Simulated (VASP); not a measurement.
# In: molecular dynamics of the melt, by tags of the pair correlation

In, Im-3m (no. 229), 36 atoms in the cell. PBEsol, molecular dynamics; PAW potentials In (PBE set).

| Tags of the pair correlation | Mean pressure (GPa) | Mean temperature (K) | Spread of the conserved energy (meV/atom) | Rise of the mean potential energy above the start (meV/atom) | Electronic steps per ionic step after the first | Time (s) |
|---|---|---|---|---|---|---|
| defaults | -0.86 | 576 | 0.20 | -1.2 | 4.0 | 3026 |
| NBLOCK 2, APACO 6, NPACO 100 | -0.86 | 576 | 0.20 | -1.2 | 4.0 | 3444 |

Limits: 1600 fs of 36 atoms are too short for converged averages.

## Input of the first row

INCAR.step1:
```
SYSTEM = In
GGA = PS
PREC = Normal
ENCUT = 260
EDIFF = 1E-5
NELMIN = 4
NELM = 60
ALGO = Fast
LREAL = Auto
LASPH = .TRUE.
ISMEAR = -1
SIGMA = 0.05
ISYM = 0
LWAVE = .FALSE.
LCHARG = .FALSE.
IBRION = 0
POTIM = 4.0
ISIF = 2
RANDOM_SEED = 741349 0 0
NSW = 150
TEBEG = 950
TEEND = 950
MDALGO = 0
SMASS = -1
NBLOCK = 5
KPAR = 2
NCORE = 4
```

INCAR.step2, as INCAR.step1 but for:
```
- NSW = 150
- TEEND = 950
+ NSW = 100
+ TEEND = 580
```

INCAR.step3, as INCAR.step2 but for:
```
- NSW = 100
- TEBEG = 950
- MDALGO = 0
- SMASS = -1
- NBLOCK = 5
+ NSW = 400
+ TEBEG = 580
+ MDALGO = 2
+ SMASS = 0
```

KPOINTS:
```
k-points
0
Monkhorst-Pack
  2 2 1
```

POSCAR.step1:
```
In
1.0
   -5.8824043882      5.8824043882      5.8824043882
    5.8824043882     -5.8824043882      5.8824043882
    7.8432058509      7.8432058509     -7.8432058509
In
36
Direct
    0.0000000000      0.0000000000      0.0000000000
    0.0000000000      0.0000000000      0.2500000000
    0.0000000000      0.0000000000      0.5000000000
    0.0000000000      0.0000000000      0.7500000000
    0.0000000000      0.3333333333      0.0000000000
    0.0000000000      0.3333333333      0.2500000000
    0.0000000000      0.3333333333      0.5000000000
    0.0000000000      0.3333333333      0.7500000000
    0.0000000000      0.6666666667      0.0000000000
    0.0000000000      0.6666666667      0.2500000000
    0.0000000000      0.6666666667      0.5000000000
    0.0000000000      0.6666666667      0.7500000000
    0.3333333333      0.0000000000      0.0000000000
    0.3333333333      0.0000000000      0.2500000000
    0.3333333333      0.0000000000      0.5000000000
    0.3333333333      0.0000000000      0.7500000000
    0.3333333333      0.3333333333      0.0000000000
    0.3333333333      0.3333333333      0.2500000000
    0.3333333333      0.3333333333      0.5000000000
    0.3333333333      0.3333333333      0.7500000000
    0.3333333333      0.6666666667      0.0000000000
    0.3333333333      0.6666666667      0.2500000000
    0.3333333333      0.6666666667      0.5000000000
    0.3333333333      0.6666666667      0.7500000000
    0.6666666667      0.0000000000      0.0000000000
    0.6666666667      0.0000000000      0.2500000000
    0.6666666667      0.0000000000      0.5000000000
    0.6666666667      0.0000000000      0.7500000000
    0.6666666667      0.3333333333      0.0000000000
    0.6666666667      0.3333333333      0.2500000000
    0.6666666667      0.3333333333      0.5000000000
    0.6666666667      0.3333333333      0.7500000000
    0.6666666667      0.6666666667      0.0000000000
    0.6666666667      0.6666666667      0.2500000000
    0.6666666667      0.6666666667      0.5000000000
    0.6666666667      0.6666666667      0.7500000000
```

Commands (each step's output is kept before the next begins):
```
cat potpaw_PBE.64/In/POTCAR > POTCAR
cp INCAR.step1 INCAR
cp POSCAR.step1 POSCAR
mpirun -np 8 vasp_std > vasp.out
cp CONTCAR POSCAR
cp INCAR.step2 INCAR
mpirun -np 8 vasp_std > vasp.out
cp CONTCAR POSCAR
cp INCAR.step3 INCAR
mpirun -np 8 vasp_std > vasp.out
```

Changes of the last row against the first:
```
(step 3)
+ NBLOCK = 2
+ APACO = 6
+ NPACO = 100
```

VASP 6.6.1 took 3026 s on 8 cores (Intel Xeon 6975P-C (Granite Rapids)), a shared host.
